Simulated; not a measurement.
Wurtzite CdO: an output whose functional has been blanked. The geometry is the r2SCAN minimum.

```
Cd O
1.0
     3.65007    0.00000    0.00000
    -1.82503    3.16105    0.00000
     0.00000    0.00000    5.63499
Cd O
2 2
Direct
  0.33333 0.66667 0.99052
  0.66667 0.33333 0.49052
  0.33333 0.66667 0.38448
  0.66667 0.33333 0.88448
```

```
scf.n_extra_bands = 5 over 26 filled bands (N_el = 52.0): the run solves 31 bands
Crystal: 4 atoms, lattice volume = 65.017 Å³
Basis set: ecut = 420 eV, 1255 PW (Γ)
Symmetry: 12 space group operations
Space group: P63mc (ITA 186)
k-points: 21 of 144 (time reversal used)
[warm-up without exact exchange]
SCF 1 converged in 7 iterations: F = -17642.836684 eV  dr2 = 2.78e-10
[exact exchange on]
preconditioner: auto → none  [insulator: Δε(μ)=1.105 eV  σ=0.020 eV  ℏωp=27.6 eV]
SCF 2 stopped early in 6 iterations: F = -17649.687212 eV  dr2 = 1.58e-6
hybrid outer 1: dexx = +2.710e-2 eV, tail = 7.14e-5 eV
SCF 3 converged in 5 iterations: F = -17649.687101 eV  dr2 = 1.62e-9
hybrid outer 2: dexx = +1.037e-6 eV, tail = 5.12e-8 eV, Δε = 3.36e-3 eV, ΔF = 1.74e-3 eV/Å
NSCF: frozen V_eff on 6 k-points
hybrid SCF converged: 2 outer / 11 inner (+7 warm-up)
Free energy (F): -17649.687101 eV
Fermi energy:    8.517684 eV
--- Per-component energies (eV) ---
  E_band       = -1020.580740
  E_kinetic    = 1362.498194
  E_local      = -7308.419049
  E_nonlocal   = 166.377112
  E_hartree    = 3347.134737
  E_xc         = -399.092530
  E_vxc        = -498.879531
  E_exx        = -215.209981
  E_paw        = -8380.081309
  E_vpaw       = -1006.017028
  E_ewald      = -6221.641715
  E_core_change = -1.257330
--- Forces (eV/Å), atoms counted from 1 ---
  atom   1  Cd      0.00000      0.00000      0.01531
  atom   2  Cd      0.00000      0.00000      0.01531
  atom   3  O       0.00000      0.00000    -0.01524
  atom   4  O       0.00000      0.00000    -0.01524
--- Stress (GPa, compression-positive) ---
        0.035170       0.000000       0.000000
        0.000000       0.035170       0.000000
        0.000000       0.000000       0.385531
  P = ⅓ Tr σ = 0.1520 GPa (1.520 kbar)
--- Band table (eV; the first three rows and the last of 21) ---
  k-point 0: bands = […, 3.7847, 7.2515, 7.2515, 7.7795, 7.9531, 7.9531, 9.0681, 13.5830, 16.4390, 21.2785, …]
  k-point 1: bands = […, 4.4984, 6.9519, 7.3572, 7.3572, 7.8537, 7.8537, 10.0992, 12.9855, 17.0749, 21.1687, …]
  k-point 2: bands = […, 5.7514, 5.7514, 7.6085, 7.6085, 7.6085, 7.6085, 11.6502, 11.6502, 18.7260, 18.7260, …]
  k-point 20: bands = […, 4.3433, 4.3433, 5.5236, 5.5236, 6.9968, 6.9968, 16.4003, 16.4003, 16.5486, 16.5486, …]
```

The file bands.tsv (bands near the Fermi energy, numbered from 0, rounded):
```tsv
# k_distance	band_21	band_22	band_23	band_24	band_25	band_26	band_27	band_28	band_29
# fermi_ev = 8.517674
# [0, 0, 0] at k_distance = 0.000000
# [0.5, 0, 0] at k_distance = 0.993844
# [0.3333333333, 0.3333333333, 0] at k_distance = 1.567640
# [0, 0, 0.5] at k_distance = 2.843489
# [0.5, 0, 0.5] at k_distance = 3.837333
# [0.3333333333, 0.3333333333, 0.5] at k_distance = 4.411129
# levels_relative_to = fermi_ev
0.000	-1.266	-1.266	-0.738	-0.565	-0.565	0.550	5.065	7.921	12.761
0.994	-3.847	-3.000	-2.585	-1.621	-1.425	5.413	6.674	8.176	8.345
1.568	-3.933	-3.916	-2.205	-2.205	-2.166	7.163	7.163	7.854	8.558
2.843	-2.766	-0.909	-0.909	-0.909	-0.909	3.133	3.133	10.208	10.208
3.837	-4.361	-1.972	-1.972	-1.641	-1.641	5.813	5.813	7.901	7.901
4.411	-4.174	-2.994	-2.994	-1.521	-1.521	7.883	7.883	8.031	8.031
```
In order the rows are Γ, M, K, A, L, H.

Q: Which level of theory was used?
A. HSE06
B. r2SCANh
C. r2SCAN0
D. r2SCAN

A: A. HSE06. The exchange loop and the term E_exx show exact exchange. The HSE06 gap is direct at Γ: 1.12 eV. Among hybrids the size of the gap and of E_exx follows the share and range of exact exchange. The stress of a hybrid is loosely converged here. The log narrows the family; the member has to be judged from the numbers.

Command: `dft run input.yaml --threads 4 --pin off --max-ram 7372MiB --backend cpu --events-out ev --progress --plain --runs-dir out`. Wall time 36 s on 4 threads of Intel(R) Xeon(R) Platinum 8488C (Sapphire Rapids), with other jobs on the host; peak host memory 1.7 GiB.

The calculation is spin-unpolarised, and the structure need not be a phase that has been made.

Spin-orbit coupling is left out.

The meshes of the hybrids are coarse, so their gaps aren't converged to the digits shown.
